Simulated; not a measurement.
Settings compared: TiClO

Launch command:

```bash
dft run input.yaml --threads 1 --pin off --max-ram 2560MiB --backend cpu --events-out ev --progress --plain --runs-dir out
```

input.yaml:

```yaml
crystal:
  lattice:
    - [3.799447, 0.0, 0.0]
    - [0.0, 3.316977, 0.0]
    - [0.0, 0.0, 7.950694]
  atoms:
    - { symbol: Ti, position: [0.0, 0.5, 0.1148] }
    - { symbol: Ti, position: [0.5, 0.0, 0.8852] }
    - { symbol: Cl, position: [0.0, 0.0, 0.3279] }
    - { symbol: Cl, position: [0.5, 0.5, 0.6721] }
    - { symbol: O, position: [0.0, 0.0, 0.9542] }
    - { symbol: O, position: [0.5, 0.5, 0.0458] }
  symmetry: { tolerance: 0.0003 }
kpoints:
  mp_grid: { grid: [5, 5, 3], shift: [0, 0, 0] }
magnetization:
  spin_polarized: false
scf:
  occupations: { method: fermi_dirac, width: 0.0168 }
hamiltonian:
  pseudopotentials: { kind: paw }
  xc: pbe
basis:
  ecutwfc: 420
output:
  forces: true
  stress: true
  eigenvalues: true
  write_density: true
  write_potential: true
  elf: true
  volumetric_format: npy
```

Origin of the cell: a known structure type with other elements, at an estimated volume, so it need not be a known compound.

Output of this run (shortened):

```
Pseudopotentials: kind: paw
Pseudopotential: Ti, paw, valence charge 12, recommended cutoff 420 eV (normal), Ti.paw
Pseudopotential: Cl, paw, valence charge 7, recommended cutoff 420 eV (normal), Cl.paw
Pseudopotential: O, paw, valence charge 6, recommended cutoff 420 eV (normal), O.paw
Functional definition: PBE
  exchange = pbe_x(kappa = kappa, mu = beta*pi^2/3)
  correlation = pbe_c(beta = beta)
Crystal: 6 atoms, lattice volume = 100.200 Å³
Basis set: ecut = 420 eV, 1969 PW (Γ), exchange–correlation on 54×48×108 points (8 copies of the dense FFT grid, shifted against one another)
Bands: 31, of which v1, the nominal top of the filled ones, is band 25 counted from 1 (24 counted from 0)
Symmetry: 8 space group operations
Space group: Pmmn (ITA 59), of the structure as read, at distance tolerance 1.4e-3 Å
[… 7 lines left out …]
Initial density: superposition of atomic densities (neutral atoms: chi_scale 0, normalization atom), corrected by the library's trained network
Functional: x = pbe(κ = 0.804, μ = 0.219515), c = pbe(β = 0.066725)
SCF iter   1: F=—  HF=-8301.673764 eV  Δρ=7.90e-3  dr2=2.97e-2
SCF iter   2: F=—  HF=-8301.674905 eV  Δρ=5.87e-3  dr2=1.37e-2  defer=3
SCF iter   3: F=—  HF=-8301.671273 eV  Δρ=1.96e-3  dr2=2.96e-3  defer=3
SCF iter   4: F=—  HF=-8301.670754 eV  Δρ=4.86e-4  dr2=4.30e-4  defer=3
SCF iter   5: F=—  HF=-8301.670681 eV  Δρ=1.77e-4  dr2=6.38e-5  defer=3
SCF iter   6: F=—  HF=-8301.670646 eV  Δρ=7.62e-5  dr2=6.51e-6  defer=3
SCF iter   7: F=—  HF=-8301.670646 eV  Δρ=3.34e-5  dr2=1.34e-6  defer=3
SCF iter   8: F=-8301.670645 eV  HF=-8301.670646 eV  Δρ=1.02e-5  dr2=8.27e-8
the search or the solves at the SCF's close seem to have found levels that the self-consistency loop had missed (the run counts 1). By its estimate they hold under 1e-12 electrons; where the […]
SCF 1 converged in 8 iterations: F = -8301.670645 eV  dr2 = 8.27e-8
SCF converged after 8 iterations
Free energy (F): -8301.670645 eV
Harris-Foulkes:  -8301.670646 eV  (|F-HF|=4.78e-8)
Internal energy: -8301.660896 eV  (E = F + TS)
E sigma→0 (E₀):  -8301.665771 eV
Entropy (-TS):   -0.009750 eV (-1.625 meV/atom)
Fermi energy:    8.682490 eV
--- Per-component energies (eV) ---
  E_band       = -509.106336
  E_kinetic    = 1222.474183
  E_local      = -5557.188034  (includes V_loc(G=0)·N_el)
  E_nonlocal   = 167.725707
  E_hartree    = 2370.971112
  E_xc         = -558.776780
  E_vxc        = -679.028832  (∫ρ·V_xc dr)
  E_paw        = -3729.188042  (= ΣΔE_a)
  E_vpaw       = -405.039803  (= ΣTr[D̂ρ^β])
  E_aug_tail   = 0.005410  (compensation charges beyond the density's cutoff)
  E_ewald      = -2217.684451
  E_smearing   = -0.009750  (= −TS)
  Σ components = -8301.670645   (vs F -8301.670645, Δ=0.00e0)
--- Forces (eV/Å), atoms counted from 1 ---
  atom   1  Ti     0.000000    -0.000000    -0.357658
  atom   2  Ti     0.000000     0.000000     0.357658
  atom   3  Cl     0.000000     0.000000     0.554007
  atom   4  Cl     0.000000    -0.000000    -0.554007
  atom   5  O      0.000000    -0.000000    -0.758069
  atom   6  O      0.000000     0.000000     0.758069
  max |Σ_I F_I| component: 0.00e0 eV/Å
--- Stress (GPa, compression-positive) ---
        4.374025       0.000000      -0.000000
        0.000000       3.248562       0.000000
       -0.000000       0.000000       6.050655
  P = ⅓ Tr σ = 4.5577 GPa (45.577 kbar)
```

The same input was run again with these changes:

1. `kpoints.mp_grid.shift` [0, 0, 0] → [0.5, 0.5, 0.5]; `scf.occupations.method` fermi_dirac → tetrahedron; `scf.occupations.width` 0.0168 → default
2. `basis.ecutwfc` 420 → "25.7 Ry"; `basis.xc_grid` default → 1; `scf.mixing.algorithm` default → anderson; `scf.mixing.beta` default → 0.5; `scf.mixing.ndim` default → 2
3. `basis.ecutwfc` 420 → "200 eV"
4. `scf.convergence.dr2_threshold` default → 1.0e-09; `basis.xc_grid` default → 3

```tsv
run	end	SCF iterations	P (GPa)	max force component (eV/Å)	gap on mesh (eV)	moment (μB)	ΔE(σ→0) (meV/atom)
base	converged	8	4.56	0.758	none	–	0
1	converged	9	4.64	1.056	none	–	-0.51
2	converged	12	4.55	0.754	none	–	33.27
3	converged	10	1.67	0.786	none	–	3880.63
4	converged	10	4.56	0.758	none	–	0.00
```

Energies are compared only where functional, datasets, charge and starting cell are the same.

Not properties of the system: run 2 (too coarse or loose: `basis.ecutwfc` = "25.7 Ry"), run 3 (too coarse or loose: `basis.ecutwfc` = "200 eV").

Caveats of the base run: no moments, though an odd count or open d shells may carry them; the k mesh is coarse if the cell is a metal.

Run 1: forces and stress under tetrahedra may miss the slope of the energy.
Run 2: the cutoff lies below the datasets' advice.
Run 3: the cutoff lies below the datasets' advice.

The base run ran for 4 s on 1 thread of Arm Neoverse V2, on a shared host, peak memory 0.36 GiB, from the program's own first density.
